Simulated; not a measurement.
All numbers below come from DFT PBE, scalar-relativistic, plane waves, PAW. All cells share a 420 eV cutoff and Γ-centred k meshes spaced at most about 0.3 Å⁻¹ (about 0.25 or finer for metals, 2π included). No spin polarisation in the final relaxations.

Temperature and zero-point effects are left out.

Two relaxed structures of In2GaAs3:

A.

```
In Ga As
1.0
     4.26127    0.00000    0.00000
    -2.13063    3.69036    0.00000
     0.00000    0.00000   21.09332
In Ga As
4 2 6
Direct
  0.33333 0.66667 0.33080
  0.33333 0.66667 0.00303
  0.66667 0.33333 0.50303
  0.66667 0.33333 0.83080
  0.33333 0.66667 0.66685
  0.66667 0.33333 0.16685
  0.33333 0.66667 0.13045
  0.33333 0.66667 0.45747
  0.33333 0.66667 0.78540
  0.66667 0.33333 0.28540
  0.66667 0.33333 0.63045
  0.66667 0.33333 0.95747
```

B.

```
In Ga As
1.0
     4.26140    0.00000    0.00000
    -2.13070    3.69048    0.00000
     0.00000    0.00000   21.09478
In Ga As
4 2 6
Direct
  0.33333 0.66667 0.66414
  0.33333 0.66667 0.00860
  0.66667 0.33333 0.49194
  0.66667 0.33333 0.83635
  0.33333 0.66667 0.32797
  0.66667 0.33333 0.17239
  0.33333 0.66667 0.13595
  0.33333 0.66667 0.44656
  0.33333 0.66667 0.79086
  0.66667 0.33333 0.29154
  0.66667 0.33333 0.61869
  0.66667 0.33333 0.96301
```

Question: Which arrangement of the elements on these sites is preferred, and by what margin?

Answer: They are level within the accuracy (under 1 meV/atom apart). The two share one framework of sites and differ in which element sits where. A has In and Ga ordered on wurtzite sites, space group P6_3mc (No. 186), 27.6 Å³/atom and no gap on its mesh; B has In and Ga ordered on wurtzite sites, space group P3m1 (No. 156), 27.6 Å³/atom and no gap. Counting As atoms around Ga and In (those within 1.25 times the shortest such distance or 1.15 times the sum of covalent radii), A and B both have In 4, Ga 4. Both come from invented guesses. A third cell relaxed alike, in P3m1, lies 10 meV/atom below the lower of the two.

The zero gap of P6_3mc, P3m1 may come from the functional, which often closes small gaps. Cells relaxed within their symmetry can be saddle points.

Time and hardware: 3 of the runs behind this (PBE cell relaxation; inputs of 6 to 12 atoms) took 6.7 to 17 min of wall time each, on one thread of AMD EPYC (Zen 3). Launch command: `dft run input.yaml --threads 1 --pin off --max-ram 2560MiB --backend cpu --events-out ev --progress --plain --runs-dir out`. The hosts were shared, so the times are rough. The program was a development build.
